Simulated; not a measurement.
**TlSbS2 (ordering on rocksalt): the band gap by level of theory**

All numbers come from a plane-wave code. No magnetic order and no zero-point or thermal motion; the cell was built from a prototype and may be hypothetical.

Structure: TlSbS2, ordered on the rocksalt lattice (I4_1/amd) with 8 atoms a cell, at its r2SCAN minimum. The symmetry is I4_1/amd (No. 141, tetragonal); a = 5.827 Å, c = 11.829 Å in the conventional setting, 25.10 Å³ an atom. Tl has 6 S at 2.92–3.19 Å; S has 3 Sb at 2.72–2.92 Å and 3 Tl at 2.92–3.19 Å; Sb has 6 S at 2.72–2.92 Å.

```yaml
crystal:
  lattice:
    - [-2.91346, 2.91346, 5.91432]
    - [2.91346, -2.91346, 5.91432]
    - [2.91346, 2.91346, -5.91432]
  atoms:
    - { symbol: Tl, position: [0.75000, 0.25000, 0.50000] }
    - { symbol: S, position: [0.48029, 0.98029, 0.50000] }
    - { symbol: Tl, position: [0.00000, 0.00000, 0.00000] }
    - { symbol: S, position: [0.73029, 0.73029, 0.00000] }
    - { symbol: Sb, position: [0.25000, 0.75000, 0.50000] }
    - { symbol: S, position: [0.01971, 0.51971, 0.50000] }
    - { symbol: Sb, position: [0.50000, 0.50000, 0.00000] }
    - { symbol: S, position: [0.26971, 0.26971, 0.00000] }
```

Relaxed lattice by functional, symmetry kept:
```tsv
functional	k mesh	a (Å)	c (Å)	volume (Å³/atom)
PBE	6×6×6	5.863	11.968	25.71
r2SCAN	6×6×6	5.827	11.829	25.10
```

Band edges at fixed r2SCAN geometry:
```tsv
level	k mesh	gap (eV)	kind	edges	least direct gap (eV)
PBE	6×6×6	none (overlap 0.17)	–	–	–
PBE+SOC	6×6×6	none (overlap 0.18)	–	–	–
r2SCAN	6×6×6	none (overlap 0.18)	–	–	–
HSE06	4×4×4	none (overlap 0.18)	–	–	–
```
All runs use a smearing of 0.02 eV.
Wave cutoffs: 420 eV, 500 eV (r2SCAN).
Points off the special ones are mesh points or PBE's searched band edges, reused at the other levels.

HSE06 gives no gap: the lowest nominally empty band dips 0.18 eV below the top of the last filled one (its bottom at P–N (0.20 of the way from P), the top at Γ–X (0.80 of the way from Γ)), so the cell is a metal or semimetal at this level. (Only one starting filling was tried, which a hybrid may keep.) With PBE+SOC the bands overlap by 0.18 eV (counted from 1, band 80 peaks at Γ–X (0.80 of the way from Γ) and band 81 bottoms out at X–P (0.67 of the way from X)): no gap.

No level opens a gap.

Only the levels marked +SOC include spin-orbit coupling.

Run times: 6 timed runs behind this (inputs of 8 atoms) took 11 s to 1.9 min of wall time each (median 29 s), on 2 threads of AMD EPYC 7R13 (Zen 3), plus one NVIDIA H100 GPU for 2 of the runs. For example: PBE band structure, 11 s on 2 threads; r2SCAN single point, 15 s on 2 threads; PBE relaxation, 41 s on 2 threads; r2SCAN relaxation, 52 s on 2 threads; HSE06 single point, 1.9 min on one NVIDIA H100 GPU, with 2 threads. Each time covers all that its run computed. The hosts were shared, and the program was a development build.
